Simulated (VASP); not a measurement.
A run of VASP 6.6.1 is set up as follows.

Contents of INCAR:

```
SYSTEM = MoSe2
PREC = Accurate
ENCUT = 520
EDIFF = 1E-6
ISMEAR = 0
SIGMA = 0.05
LREAL = .FALSE.
LASPH = .TRUE.
NELM = 80
ALGO = Fast
ISIF = 2
LWAVE = .FALSE.
LCHARG = .FALSE.
ISPIN = 2
MAGMOM = 1 -1 0 0 0 0
LORBIT = 11
LMAXMIX = 4
LDAU = .TRUE.
LDAUTYPE = 2
LDAUL = 2 -1
LDAUU = 3 0
LDAUJ = 0 0
LDAUPRINT = 1
GGA = PE
```

KPOINTS

```
regular mesh
0
G
  5 5 5
  0 0 0
```

Contents of POSCAR:

```
MoSe2
1.0
   -1.8746360000      3.2469647900      6.0483538800
    3.7492719900      0.0000000000      6.0483538800
    1.8746359900      3.2469647900      0.0000000000
Mo Se
2 4
Direct
    0.0000000000      0.0000000000      0.0000000000
    0.5000000000      0.5000000000      0.5000000000
    0.2926666667      0.9593333333      0.3740000000
    0.7926666667      0.4593333333      0.8740000000
    0.2073333333      0.5406666667      0.1260000000
    0.7073333333      0.0406666667      0.6260000000
```

Potentials or basis: VASP PAW PBE potentials, release 64 (Mo_sv, Se).

Run with:

```bash
$ cat potpaw_PBE.64/Mo_sv/POTCAR potpaw_PBE.64/Se/POTCAR > POTCAR
$ mpirun -np 1 vasp_std > vasp.out
```

(1) Estimate the site moments.

(2) Estimate the band gap on the k mesh.

(3) Estimate the largest force.

(4) Predict the net moment.

## Answers

(1) Mo +2.15, -2.15; Se -0.00, +0.00 μB.

(2) none (metal or under the smearing width).

(3) 0.129 eV/Å.

(4) 0.00 μB per cell.

Run time: the PBE+U single point behind this (6 atoms in its input) took 7.5 min of wall time on one MPI rank of Intel Xeon 6975P-C (Granite Rapids). The host was shared, so the time is rough.
